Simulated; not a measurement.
TeO2 — O-17 NMR of the central transition

Cell: a COD entry, ions relaxed with PBE at fixed cell.

Space group P4_12_12 (No. 92); a = 4.8122, c = 7.6157 Å.

```csv
site,Wyckoff,site symmetry,x,y,z
Te,4a,..2,0.0207,0.0207,0.0000
O,8b,1,0.1374,0.2531,0.1908
```

One atom of each set is listed.

All values are calculated (DFT, r2SCAN, plane waves and PAW, scalar-relativistic, 500 eV cutoff, Γ-centred 4×4×3 k-points, Fermi–Dirac smearing 0.02 eV), not measured.

O-17 has I = 5/2 and Q = -25.58 mb (Pyykkö 2018); at 23.5 T its Larmor frequency is ν₀ = 135.7 MHz. Only the quadrupole interaction is simulated: positions count from each site's isotropic chemical shift, and J coupling is left out, as are shift anisotropy and dipolar coupling, which fast spinning averages.

Problem. Simulate the second-order pattern (fast magic-angle spinning, Gaussian broadening 0.2 kHz) of site O (2 Te at 1.92–2.14 Å, angle 137°).

Solution. The calculation gives C_Q = -7.87 MHz and η = 0.49, so ν_Q = 1.18 MHz and the centre of gravity lies at -21.8 ppm (-2.95 kHz).

offset (kHz), height and a bar:
```
   -7.491          0 
   -7.294          0 
   -7.097          5 #
   -6.900          8 ##
   -6.703          9 ###
   -6.506          9 ###
   -6.309          9 ###
   -6.112          9 ###
   -5.915         10 ###
   -5.719         12 ###
   -5.522         24 #######
   -5.325         30 #########
   -5.128         32 ##########
   -4.931         34 ##########
   -4.734         36 ###########
   -4.537         40 ############
   -4.340         44 #############
   -4.143         55 #################
   -3.946         96 #############################
   -3.750         97 #############################
   -3.553         77 #######################
   -3.356         70 #####################
   -3.159         68 ####################
   -2.962         68 ####################
   -2.765         69 #####################
   -2.568         73 ######################
   -2.371         84 #########################
   -2.174        100 ##############################
   -1.978         83 #########################
   -1.781         68 #####################
   -1.584         61 ##################
   -1.387         56 #################
   -1.190         52 ################
   -0.993         49 ###############
   -0.796         46 ##############
   -0.599         44 #############
   -0.402         38 ############
   -0.205         13 ####
   -0.009          0 
    0.188          0
```

At O V_zz points along the shorter of its two bonds, to Te (within 11°).

The largest force is 0.7 eV/Å, so the atoms aren't at the calculated equilibrium and relaxing them would move these values. Without spin–orbit coupling the gradients at and beside Te can be off by some per cent, at some sites by more.

The run took 32 s of wall time (32 s of CPU time) and 0.71 GiB at its peak, on 1 thread of Arm Neoverse V2 (aarch64; 8 cores open to the job, memory cap 2.5 GiB, no GPU), a shared host with a load of 0.6 a core.
